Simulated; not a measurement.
## Slab of bcc Ta (100), 5 layers

The slab is cut from the bcc crystal, the stable phase, as relaxed on PAW files (18.06 Å³/atom), with 16 Å of vacuum and a dipole correction:

```
CELL_PARAMETERS angstrom
3.30585 0.00000 0.00000
0.00000 3.30585 0.00000
0.00000 0.00000 22.61170
ATOMIC_POSITIONS crystal
Ta 0.00000 0.00000 0.35380
Ta 0.50000 0.50000 0.42690
Ta 0.00000 0.00000 0.50000
Ta 0.50000 0.50000 0.57310
Ta 0.00000 0.00000 0.64620
```

Computed with an electronic-structure code; functional r²SCAN, scalar-relativistic. Settings: a Γ-centred 10×10×1 k mesh, Fermi–Dirac smearing of 0.1 eV, no spin polarisation. Methods: LAPW: all electrons, basis error target 1 meV/atom; PAW: frozen-core files, cutoff 500 eV.

The bulk energy comes from a cell in the slab's orientation on a 10×10×10 mesh. The surface energy is (E(slab) − N·E(bulk))/2A at zero smearing, the mean of both faces; thin slabs carry quantum-size effects.

Spin–orbit coupling is left out, which matters for the heavy atoms. The PAW files were made under PBE.

Question: As cut, the LAPW slab lies 4.060 eV above 5 atoms of bulk. What surface energy is that?

Answer: Over two faces of 10.93 Å² it is 185.7 meV/Å², and times 16.02 J/m² per eV/Å² that gives γ = 2.976 J/m².

```tsv
method	γ as cut (J/m²)	γ relaxed (J/m²)	Φ as cut (eV)	Φ relaxed (eV)
LAPW	2.976	2.684	?	?
```

Question: Give the missing entry: row "LAPW", column "Φ relaxed (eV)".

Answer: 3.72.

Question: Give the missing entry: row "LAPW", column "Φ as cut (eV)".

Answer: 3.97.

Question: How do the spacings between the planes relax?

Answer: From the bottom face up: d12 -13.6 % of 1.653 Å, d23 +1.4 % of 1.653 Å, d34 +1.4 % of 1.653 Å, d45 -13.6 % of 1.653 Å.

Question: What changes if relativity is switched off, at the same positions?

Answer: LAPW then gives: no gap, work function 3.58 eV.

Question: What changes if the vacuum is set to 9 Å?

Answer: LAPW then gives: no gap, work function 3.70 eV; PAW: no gap, work function 3.70 eV. The program warns that the vacuum is too thin.

Question: A 4f core hole is made on one atom of each kind in every 1×1 cell (PAW hole dataset, neutral cell, valence without spin). What does it cost by layer?

Answer: layer 1 23.67 eV, layer 2 22.95 eV, layer 3 23.27 eV. Shifts between layers mean more than the absolute values, and a whole layer of holes screens otherwise than one hole.

Question: In the relaxed 1×1 cell, replace the outer, then the middle Ta by W, which changes a whole layer. What shift does this Z+1 picture give?

Answer: E(outer) − E(middle) = +0.49 eV by LAPW and +0.49 eV by PAW; a positive value puts the surface line at higher binding energy.

Cost: 14 timed runs behind this (inputs of 2 to 5 atoms) took 1.6 s to 5.6 min of wall time each (median 89 s), on 2 threads of Intel Xeon Platinum 8488C (Sapphire Rapids). Launch command: `dft run input.yaml --threads 2 --pin off --max-ram 4096MiB --backend cpu --events-out ev --progress --plain --runs-dir out`. The hosts were shared, so the times are rough. The program was a development build.
